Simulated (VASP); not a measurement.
Set up this calculation in VASP 6.6.1, as the native input.

| Item | Value |
| --- | --- |
| Task | density of states |
| Functional | PBE |
| Potentials or basis | VASP PAW PBE potentials, release 64 (V_sv) |
| Cutoff | 520 eV |
| k mesh | 10 × 10 × 10 |
| Occupations | fermi-dirac, width 0.08 eV |
| Spin | collinear spin, typed start |
| Starting moments | [1.5, 1.5] μB |
| Dipole correction | no |
| k mesh for the DOS | 15 × 15 × 15 |
| Occupations for the DOS | tetrahedron |
| Further INCAR settings | ALGO = Normal; EDIFF = 1e-07; NBANDS = 24 |

V:

```
V
1.0
     0.00000    2.73348    2.73348
     2.73348    0.00000    2.73348
     2.73348    2.73348    0.00000
V
2
Direct
  0.00000 0.00000 0.00000
  0.25000 0.25000 0.25000
```

This isn't the form of V at room conditions, which is bcc.

These files were run (other wordings do the same):

POSCAR

```
V
1.0
    0.0000000000      2.7334772435      2.7334772435
    2.7334772435      0.0000000000      2.7334772435
    2.7334772435      2.7334772435      0.0000000000
V
2
Direct
    0.0000000000      0.0000000000      0.0000000000
    0.2500000000      0.2500000000      0.2500000000
```

INCAR.step1

```
PREC = Accurate
ENCUT = 520
EDIFF = 1E-7
ISMEAR = -1
SIGMA = 0.08
LREAL = F
LASPH = T
NELM = 150
ALGO = Normal
ISIF = 2
LWAVE = F
LCHARG = T
ISPIN = 2
MAGMOM = 1.5 1.5
LMAXMIX = 4
GGA = PE
NBANDS = 24
```

KPOINTS.step1

```
regular mesh
0
Gamma
  10 10 10
```

INCAR.step2

```
PREC = Accurate
ENCUT = 520
EDIFF = 1E-7
ISMEAR = -5
SIGMA = 0.08
LREAL = F
LASPH = T
NELM = 150
ALGO = Normal
ISIF = 2
LWAVE = F
LCHARG = F
ISPIN = 2
MAGMOM = 1.5 1.5
LORBIT = 11
LMAXMIX = 4
GGA = PE
NBANDS = 24
NEDOS = 2001
ICHARG = 11
```

KPOINTS.step2

```
regular mesh
0
Gamma
  15 15 15
```

Potentials or basis: VASP PAW PBE potentials, release 64 (V_sv).

The run is started by

```sh
$ cat potpaw_PBE.64/V_sv/POTCAR > POTCAR
$ cp INCAR.step1 INCAR
$ cp KPOINTS.step1 KPOINTS
$ mpirun -np 1 vasp_std > vasp.out
$ cp INCAR.step2 INCAR
$ cp KPOINTS.step2 KPOINTS
$ mpirun -np 1 vasp_std > vasp.out
```

Results of the run:

- Net moment: 3.75 μB per cell
- Site moments: V +1.73 μB
- Valence electrons inside the program's atomic spheres: V 11.66

Wall time 3 min on 1 thread of Intel(R) Xeon(R) Platinum 8488C (Sapphire Rapids), on a shared host, peak memory 0.28 GiB.
